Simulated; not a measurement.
# Cu27H5C4N slab: levels of theory, part 2 of 2

Aim: for Cu27H5C4N slab, compare levels of theory; the runs are relaxing the atoms and single point.

DFT PBE+D3(BJ), scalar-relativistic, plane waves, PAW, and further levels as typed in the inputs. Earlier steps stand in the parts before.

## Step 4: Single point: r2SCAN+rVV10

It takes the final geometry of step 2.

The input, input.yaml:

```yaml
crystal:
  lattice:
    - [7.668573042, 0.0, 0.0]
    - [3.834286521, 6.6411790651, 0.0]
    - [0.0, 0.0, 22.1742424462]
  atoms:
    - { symbol: Cu, position: [0.1111111111, 0.1111111111, 0.4058763235] }
    - { symbol: Cu, position: [0.4444444444, 0.1111111111, 0.4058763235] }
    - { symbol: Cu, position: [0.7777777778, 0.1111111111, 0.4058763235] }
    - { symbol: Cu, position: [0.1111111111, 0.4444444444, 0.4058763235] }
    - { symbol: Cu, position: [0.4444444444, 0.4444444444, 0.4058763235] }
    - { symbol: Cu, position: [0.7777777778, 0.4444444444, 0.4058763235] }
    - { symbol: Cu, position: [0.1111111111, 0.7777777778, 0.4058763235] }
    - { symbol: Cu, position: [0.4444444444, 0.7777777778, 0.4058763235] }
    - { symbol: Cu, position: [0.7777777778, 0.7777777778, 0.4058763235] }
    - { symbol: Cu, position: [-0.1103543028, 0.2215498535, 0.4970088179] }
    - { symbol: Cu, position: [0.2226854641, 0.2227278492, 0.498038811] }
    - { symbol: Cu, position: [0.5546956622, 0.2215260909, 0.4987247535] }
    - { symbol: Cu, position: [-0.1110774308, 0.5555684283, 0.4976254674] }
    - { symbol: Cu, position: [0.222893291, 0.5545826196, 0.4979086279] }
    - { symbol: Cu, position: [0.5548824371, 0.5563023674, 0.49701794] }
    - { symbol: Cu, position: [-0.1121584618, 0.8896448522, 0.4978970571] }
    - { symbol: Cu, position: [0.2220551968, 0.8887382109, 0.497212337] }
    - { symbol: Cu, position: [0.5559490818, 0.8893701927, 0.4980053435] }
    - { symbol: Cu, position: [0.000940525, -7.47914e-05, 0.5891423278] }
    - { symbol: Cu, position: [0.3320694912, -0.0012385024, 0.5888793754] }
    - { symbol: Cu, position: [0.6681029554, -0.0023836148, 0.5909661434] }
    - { symbol: Cu, position: [-0.0013841486, 0.3337594099, 0.5895363788] }
    - { symbol: Cu, position: [0.3307326928, 0.3351138796, 0.591054708] }
    - { symbol: Cu, position: [0.6688128783, 0.335432471, 0.5871884119] }
    - { symbol: Cu, position: [-0.0005893389, 0.6664915614, 0.5893108021] }
    - { symbol: Cu, position: [0.3332498375, 0.667641682, 0.5891070507] }
    - { symbol: Cu, position: [0.6671998541, 0.6652885161, 0.5895294377] }
    - { symbol: "N", position: [0.639081327, 0.2850862831, 0.7161175647] }
    - { symbol: C, position: [0.4322094012, 0.388307586, 0.7137213362] }
    - { symbol: C, position: [0.3689892142, 0.2471227374, 0.7120998305] }
    - { symbol: C, position: [0.5458964652, 0.0521831868, 0.7121034131] }
    - { symbol: C, position: [0.7110353816, 0.0809327814, 0.7136032223] }
    - { symbol: H, position: [0.7255025699, 0.3495808526, 0.7092615806] }
    - { symbol: H, position: [0.3471268814, 0.5514091346, 0.714317194] }
    - { symbol: H, position: [0.2140224961, 0.2802259663, 0.712841159] }
    - { symbol: H, position: [0.5516853535, -0.092001874, 0.7125774814] }
    - { symbol: H, position: [0.8710936799, -0.0262453409, 0.7145116489] }
scf:
  occupations: { method: gaussian, width: 0.1 }
output:
  forces: true
hamiltonian:
  xc: r2scan
  dispersion: rvv10
kpoints:
  mp_grid: { grid: [4, 4, 1] }
efield:
  axis: 3
  dipole_correction: true
```

On the command line:

```sh
dft run input.yaml --threads 8 --pin off --max-ram 15360MiB --backend cpu --events-out ev --progress --plain --runs-dir out
```

What it wrote (excerpt; [...] marks lines left out):

```text
Warning: RAYON_NUM_THREADS=8 ignored (pool sized by the plan → 8); use --threads N
[...]
Pseudopotentials: kind: paw
Pseudopotential: Cu, paw, valence charge 19, recommended cutoff 500 eV (meta_gga), Cu.paw
Pseudopotential: N, paw, valence charge 5, recommended cutoff 500 eV (meta_gga), N.paw
Pseudopotential: C, paw, valence charge 4, recommended cutoff 500 eV (meta_gga), C.paw
Pseudopotential: H, paw, valence charge 1, recommended cutoff 500 eV (meta_gga), H.paw
Functional definition: r2SCAN+rVV10
[...]
Crystal: 37 atoms, lattice volume = 1129.298 Å³
Basis set: ecut = 500 eV, 28485 PW (Γ), exchange–correlation on 256×256×768 points (64 copies of the dense FFT grid, shifted against one another)
Bands: 307, of which v1, the nominal top of the filled ones, is band 270 counted from 1 (269 counted from 0)
Symmetry: 1 space group operations
[...]
SCF converged after 15 iterations
Free energy (F): -180473.711242 eV
[...]
E sigma→0 (E₀):  -180473.640716 eV
Entropy (-TS):   -0.141052 eV (-3.812 meV/atom)
Fermi energy:    2.220524 eV
Dipole field:    D = 0.053506 V/Å  (p = 0.333927 e·Å, saw-weighted, corrected)
Work function:   Φ+ = 3.6858 eV   Φ− = 4.8722 eV
Levels:          The Fermi level and band energies are counted from a zero that moves with the ramp; work functions are not
[...]
--- Forces (eV/Å), atoms counted from 1 ---
  atom   1  Cu     0.01223086     0.02420918     0.14259525
  atom   2  Cu    -0.01298225    -0.00768901     0.20213663
  atom   3  Cu     0.00384449    -0.00631722     0.17983679
  atom   4  Cu     0.00061903    -0.00799868     0.17082544
  atom   5  Cu    -0.00370556     0.00601114     0.18095830
  atom   6  Cu    -0.00101818    -0.00154637     0.12854227
  atom   7  Cu    -0.02168018    -0.01070351     0.18892484
  atom   8  Cu     0.02713463    -0.00014944     0.14024180
[...]
```

It took 3.5 min on 8 threads of Intel Xeon Platinum 8259CL at 2.50GHz (Skylake/Cascade Lake), shared host; peak memory 11 GiB.

## Step 5: Single point: r2SCAN

It takes the final geometry of step 2.

input.yaml, as its differences from that of step 4:

```diff
@@ -49,3 +49,2 @@
   xc: r2scan
-  dispersion: rvv10
 kpoints:
```

On the command line:

```sh
dft run input.yaml --threads 8 --pin off --max-ram 15360MiB --backend cpu --events-out ev --progress --plain --runs-dir out
```

What it wrote (excerpt; [...] marks lines left out):

```text
Warning: RAYON_NUM_THREADS=8 ignored (pool sized by the plan → 8); use --threads N
[...]
Pseudopotentials: kind: paw
Pseudopotential: Cu, paw, valence charge 19, recommended cutoff 500 eV (meta_gga), Cu.paw
Pseudopotential: N, paw, valence charge 5, recommended cutoff 500 eV (meta_gga), N.paw
Pseudopotential: C, paw, valence charge 4, recommended cutoff 500 eV (meta_gga), C.paw
Pseudopotential: H, paw, valence charge 1, recommended cutoff 500 eV (meta_gga), H.paw
Functional definition: r2SCAN
[...]
Crystal: 37 atoms, lattice volume = 1129.298 Å³
Basis set: ecut = 500 eV, 28485 PW (Γ), exchange–correlation on 240×240×648 points (64 copies of the dense FFT grid, shifted against one another)
Bands: 307, of which v1, the nominal top of the filled ones, is band 270 counted from 1 (269 counted from 0)
Symmetry: 1 space group operations
[...]
SCF converged after 15 iterations
Free energy (F): -180504.527653 eV
[...]
E sigma→0 (E₀):  -180504.457264 eV
Entropy (-TS):   -0.140779 eV (-3.805 meV/atom)
Fermi energy:    2.262659 eV
Dipole field:    D = 0.052432 V/Å  (p = 0.327222 e·Å, saw-weighted, corrected)
Work function:   Φ+ = 3.6401 eV   Φ− = 4.8027 eV
Levels:          The Fermi level and band energies are counted from a zero that moves with the ramp; work functions are not
[...]
--- Forces (eV/Å), atoms counted from 1 ---
  atom   1  Cu     0.01207867     0.02394420     0.09247796
  atom   2  Cu    -0.01273447    -0.00752369     0.15182795
  atom   3  Cu     0.00373782    -0.00622324     0.12922474
  atom   4  Cu     0.00022206    -0.00768840     0.12074349
  atom   5  Cu    -0.00371105     0.00585115     0.13037487
  atom   6  Cu    -0.00061428    -0.00131746     0.07800111
  atom   7  Cu    -0.02146137    -0.01059109     0.13890730
  atom   8  Cu     0.02683606    -0.00014782     0.09017973
[...]
```

It took 2.1 min on 8 threads of Intel Xeon Platinum 8259CL at 2.50GHz (Skylake/Cascade Lake), shared host; peak memory 12 GiB.

## Step 6: Single point: PBE+D4

It takes the final geometry of step 2.

input.yaml, as its differences from that of step 5:

```diff
@@ -48,3 +48,4 @@
 hamiltonian:
-  xc: r2scan
+  xc: pbe
+  dispersion: d4
 kpoints:
```

On the command line:

```sh
dft run input.yaml --threads 8 --pin off --max-ram 15360MiB --backend cpu --events-out ev --progress --plain --runs-dir out
```

What it wrote (excerpt; [...] marks lines left out):

```text
Warning: RAYON_NUM_THREADS=8 ignored (pool sized by the plan → 8); use --threads N
[...]
Pseudopotentials: kind: paw
Pseudopotential: Cu, paw, valence charge 19, recommended cutoff 420 eV (normal), Cu.paw
Pseudopotential: N, paw, valence charge 5, recommended cutoff 420 eV (normal), N.paw
Pseudopotential: C, paw, valence charge 4, recommended cutoff 420 eV (normal), C.paw
Pseudopotential: H, paw, valence charge 1, recommended cutoff 420 eV (normal), H.paw
Functional definition: PBE
[...]
Crystal: 37 atoms, lattice volume = 1129.298 Å³
Basis set: ecut = 420 eV, 22005 PW (Γ), exchange–correlation on 108×108×300 points (8 copies of the dense FFT grid, shifted against one another)
Bands: 307, of which v1, the nominal top of the filled ones, is band 270 counted from 1 (269 counted from 0)
Symmetry: 1 space group operations
Space group: P1 (ITA 1), of the structure as read, at distance tolerance 1.0e-4 Å
[...]
SCF converged after 15 iterations
Free energy (F): -180350.155413 eV
[...]
E sigma→0 (E₀):  -180350.082917 eV
Entropy (-TS):   -0.144992 eV (-3.919 meV/atom)
Fermi energy:    2.328686 eV
Dipole field:    D = 0.049578 V/Å  (p = 0.309414 e·Å, saw-weighted, corrected)
Work function:   Φ+ = 3.6645 eV   Φ− = 4.7638 eV
Levels:          The Fermi level and band energies are counted from a zero that moves with the ramp; work functions are not
[...]
--- Forces (eV/Å), atoms counted from 1 ---
  atom   1  Cu     0.01494810     0.02281322    -0.01301781
  atom   2  Cu    -0.00998162    -0.00588838     0.05343440
  atom   3  Cu    -0.00208798    -0.00528098     0.02822835
  atom   4  Cu     0.00127664    -0.00815003     0.01894807
  atom   5  Cu    -0.00580957     0.00057361     0.02944816
  atom   6  Cu     0.00075668    -0.00026766    -0.02662393
  atom   7  Cu    -0.02228253    -0.01126835     0.03322902
  atom   8  Cu     0.02726259     0.00249290    -0.01545278
[...]
```

Wall time 61 s (8 threads of Intel Xeon Platinum 8259CL at 2.50GHz (Skylake/Cascade Lake), shared host); peak memory 10 GiB.

## Step 7: The runs side by side

The summary covers parts 1 to 2.

| step | level | energy (eV) | gap on the mesh (eV) | time |
| --- | --- | --- | --- | --- |
| 2 | PBE+D3(BJ) | -180349.694 | 0.00 | 21 min |
| 3 | PBE | -180338.165 | n/a | 61 s |
| 4 | r2SCAN+rVV10 | -180473.641 | n/a | 3.5 min |
| 5 | r2SCAN | -180504.457 | n/a | 2.1 min |
| 6 | PBE+D4 | -180350.083 | n/a | 61 s |

Totals of different systems or levels have different zeros; only balanced differences at one level mean anything.

**Reading.** Spin polarisation is off in the runs that give these values; a magnetic solution could lie lower.
